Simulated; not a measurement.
An input:

```yaml
crystal:
  lattice:
    - [2.4493102974, 0.0, 0.0]
    - [0.0, 2.4493102974, 0.0]
    - [0.0, 0.0, 2.4493102974]
  atoms:
    - { symbol: Co, position: [0.0, 0.0, 0.0], spin: 1.933 }
hamiltonian:
  xc: revpbe
  pseudopotentials:
    kind: paw
    paw:
      Co: "pseudopotentials/Co.paw"
basis:
  ecutwfc: 420
  fft_grid_basis: typed
kpoints:
  mp_grid: { grid: [15, 15, 15], shift: [0, 0, 0] }
magnetization:
  spin_polarized: true
scf:
  occupations: { method: fermi_dirac, width: 0.05 }
  lower_state_search: "off"
output:
  stress: true
  write_density: true
  write_potential: true
  elf: true
  volumetric_format: npy
```

Output

```
Engine: dft, aarch64-unknown-linux-gnu
Pseudopotentials: kind: paw
Pseudopotential: Co, paw, valence charge 17, recommended cutoff 420 eV (normal) 
Functional definition: revPBE
  parameter kappa = 1.245
  parameter beta = 0.06672455060314922
  exchange = pbe_x(kappa = kappa, mu = beta*pi^2/3)
  correlation = pbe_c(beta = beta)
Crystal: 1 atoms, lattice volume = 14.694 Å³
Basis set: ecut = 420 eV, 257 PW (Γ)
Bands: 14, of which v1, the nominal top of the filled ones, is band 9 counted from 1 (8 counted from 0)
Symmetry: 48 space group operations
Space group: Pm-3m (ITA 221), of the structure as read, at distance tolerance 2.4e-5 Å
Magnetic group: BNS 221.92 (UNI 1594), of the structure as read, at distance tolerance 2.4e-5 Å
k-points: 120 of 3375
Non-local potential: Co, projectors of the file, l = 0: 3, l = 1: 2, l = 2: 3, l = 3: 1
PAW form: soft (Blöchl's): semilocal exchange-correlation on the pseudo side does not see the compensation charge
PAW frozen core: Co, regenerated for the run's functional, and the local potential with it (the file was generated under x = pbe(κ = 0.804, μ = 0.2195149727645171), c = pbe(β = 0.06672455060314922))
PAW one-centre angular grid: Co, 590 points (default); XC on 64 Gauss nodes
Initial density: superposition of atomic densities (chi_scale 0.1, normalization cell)
Starting moments: Σ|m| = 1.933 μB on 1 of 1 site
Initial wavefunctions: pseudopotential atomic-orbital guess
Functional: x = revpbe(κ = 1.245, μ = 0.2195149727645171), c = pbe(β = 0.06672455060314922)
iter 1 solved again at ethr=1.55e-3 eV; its pass at ethr=3.10e-3 eV (dr2=2.63e-1 eV) is discarded
SCF iter   1: F=—  HF=-5128.720278 eV  |F-HF|=—  |Δ(HF+E_count)|=         —  Δρ=5.06e-2 (↑5.06e-2 ↓2.50e-2)  dr2=2.63e-1  dr2_m=1.33e-1  M=1.857 μB ∫|m|=1.872 μB  β_m=1.00  ethr=1.55e-3  ⟨swp⟩=1.0  Hψ=22188  notcnv=0
SCF iter   2: F=—  HF=-5128.719225 eV  |F-HF|=—  |Δ(HF+E_count)|=   1.05e-3  Δρ=1.83e-2 (↑1.44e-2 ↓1.83e-2)  dr2=2.16e-2  dr2_m=2.35e-2  M=1.887 μB ∫|m|=1.953 μB  β_m=1.00  ethr=1.55e-3  ⟨swp⟩=2.6  Hψ=5730  notcnv=0
SCF iter   3: F=—  HF=-5128.739900 eV  |F-HF|=—  |Δ(HF+E_count)|=   2.07e-2  Δρ=1.00e-2 (↑7.21e-3 ↓1.00e-2)  dr2=9.25e-3  dr2_m=2.84e-3  M=1.903 μB ∫|m|=1.990 μB  β_m=1.00  ethr=1.27e-4  ⟨swp⟩=2.0  Hψ=5238  notcnv=0  defer=18
SCF iter   4: F=—  HF=-5128.769000 eV  |F-HF|=—  |Δ(HF+E_count)|=   2.91e-2  Δρ=3.71e-3 (↑3.71e-3 ↓2.92e-3)  dr2=1.58e-4  dr2_m=1.36e-3  M=1.922 μB ∫|m|=2.015 μB  β_m=0.30  ethr=5.44e-5  ⟨swp⟩=2.2  Hψ=6265  notcnv=0  defer=19
Mixer restart at iter 4: flushing history
spin-set hold released at iteration 4 (site moments contracting): the magnetisation degrees of freedom join the quasi-Newton model from the next iteration; the mixer history was flushed
SCF iter   5: F=—  HF=-5128.792817 eV  |F-HF|=—  |Δ(HF+E_count)|=   2.38e-2  Δρ=5.35e-3 (↑3.26e-3 ↓5.35e-3)  dr2=6.37e-4  dr2_m=2.41e-3  M=1.938 μB ∫|m|=2.031 μB  β_m=0.64  ethr=9.32e-7  ⟨swp⟩=2.0  Hψ=5858  notcnv=0  defer=19
SCF iter   6: F=—  HF=-5128.828134 eV  |F-HF|=—  |Δ(HF+E_count)|=   3.53e-2  Δρ=1.19e-2 (↑1.05e-2 ↓1.19e-2)  dr2=4.14e-2  dr2_m=1.54e-4  M=1.941 μB ∫|m|=2.044 μB  β_m=0.47  ethr=9.32e-7  ⟨swp⟩=3.1  Hψ=8082  notcnv=0  defer=25
SCF iter   7: F=—  HF=-5128.820207 eV  |F-HF|=—  |Δ(HF+E_count)|=   7.93e-3  Δρ=4.58e-3 (↑1.16e-3 ↓4.58e-3)  dr2=1.08e-3  dr2_m=1.06e-3  M=1.973 μB ∫|m|=2.072 μB  β_m=0.59  ethr=9.32e-7  ⟨swp⟩=3.0  Hψ=8858  notcnv=0  defer=48
SCF iter   8: F=—  HF=-5128.820402 eV  |F-HF|=—  |Δ(HF+E_count)|=   1.95e-4  Δρ=1.18e-3 (↑5.56e-4 ↓1.18e-3)  dr2=3.60e-5  dr2_m=9.97e-5  M=1.972 μB ∫|m|=2.073 μB  β_m=0.79  ethr=9.32e-7  ⟨swp⟩=2.4  Hψ=5673  notcnv=0  defer=48
SCF iter   9: F=—  HF=-5128.820412 eV  |F-HF|=—  |Δ(HF+E_count)|=   9.94e-6  Δρ=3.50e-5 (↑3.50e-5 ↓2.56e-5)  dr2=1.03e-7  dr2_m=8.31e-8  M=1.973 μB ∫|m|=2.074 μB  β_m=0.88  ethr=5.88e-10  ⟨swp⟩=8.2  Hψ=23859  notcnv=0
SCF iter  10: F=-5128.820412 eV  HF=-5128.820412 eV  |F-HF|=6.11e-10  |Δ(HF+E_count)|=   1.45e-7  Δρ=1.15e-5 (↑7.15e-6 ↓1.15e-5)  dr2=2.20e-9  dr2_m=1.16e-8  M=1.973 μB ∫|m|=2.074 μB  ethr=5.88e-10  ⟨swp⟩=7.3  Hψ=16383  notcnv=0
SCF 1 converged in 10 iterations: F = -5128.820412 eV  dr2 = 2.20e-9
SCF converged after 10 iterations
Magnetization: 1.9726 μB (9.4863 up, 7.5137 down)
Absolute magnetization: 2.0740 μB (∫|ρ↑−ρ↓|, with the PAW one-centre terms)
Spin contamination: 0.0309 ħ² per cell (⟨S²⟩ above its minimum at these occupations)
Per-site moments (μB) at R_I (Å): [(2.0078740419942283, 1.0103404976775)]
Free energy (F): -5128.820412 eV
Harris-Foulkes:  -5128.820412 eV  (|F-HF|=6.11e-10)
Internal energy: -5128.806661 eV  (E = F + TS)
E sigma→0 (E₀):  -5128.813537 eV
Entropy (-TS):   -0.013752 eV (-13.752 meV/atom)
Fermi energy:    13.158610 eV
--- Per-component energies (eV) ---
  E_band       = -339.442853
  E_kinetic    = 449.092562
  E_local      = -3342.671933  (includes V_loc(G=0)·N_el)
  E_nonlocal   = 457.632612
  E_hartree    = 1395.278801
  E_xc         = -156.669512
  E_vxc        = -201.705127  (∫ρ·V_xc dr)
  E_paw        = -1521.082984  (= ΣΔE_a)
  E_vpaw       = -492.352188  (= ΣTr[D̂ρ^β])
  E_aug_tail   = 0.000083  (compensation charges beyond the density's cutoff)
  E_ewald      = -2410.353336
  E_core_change = -0.032954  (= ΣΔE_core)
  E_smearing   = -0.013752  (= −TS)
  E_closure    = 0.000000  (closes the sum)
  Σ components = -5128.820412   (vs F -5128.820412, Δ=0.00e0)
--- Stress (GPa, compression-positive) ---
      -12.035834       0.000000       0.000000
        0.000000     -12.035834       0.000000
        0.000000       0.000000     -12.035834
  P = ⅓ Tr σ = -12.0358 GPa (-120.358 kbar)
--- Band table (eV; the first three rows and the last of 240) ---
  k-point 0 ↑: bands = ["-83.3317", "-46.4359", "-46.4359", "-46.4359", "5.5526", "9.1837", "9.1837", "11.6511", "11.6511", "11.6511", "30.1832", "30.1832", "30.1832", "33.6771"]
  k-point 1 ↑: bands = ["-83.3308", "-46.4444", "-46.4352", "-46.4352", "5.6714", "9.1988", "9.2366", "11.6102", "11.6102", "11.6544", "28.6467", "30.3383", "30.3383", "33.7106"]
  k-point 2 ↑: bands = ["-83.3282", "-46.4684", "-46.4333", "-46.4333", "6.0200", "9.2417", "9.3926", "11.4965", "11.4965", "11.6638", "26.1358", "30.7964", "30.7964", "33.8116"]
  k-point 119 ↓: bands = ["-80.8858", "-44.2595", "-44.2593", "-44.2593", "11.1723", "11.2214", "11.2214", "14.4600", "14.4600", "22.8715", "23.5644", "23.5644", "25.2457", "28.8352"]
```

Timing: the revPBE equation of state behind this needed 3.3 s on 2 threads of Arm Neoverse V1. The host was shared with other jobs. The program was a development build.
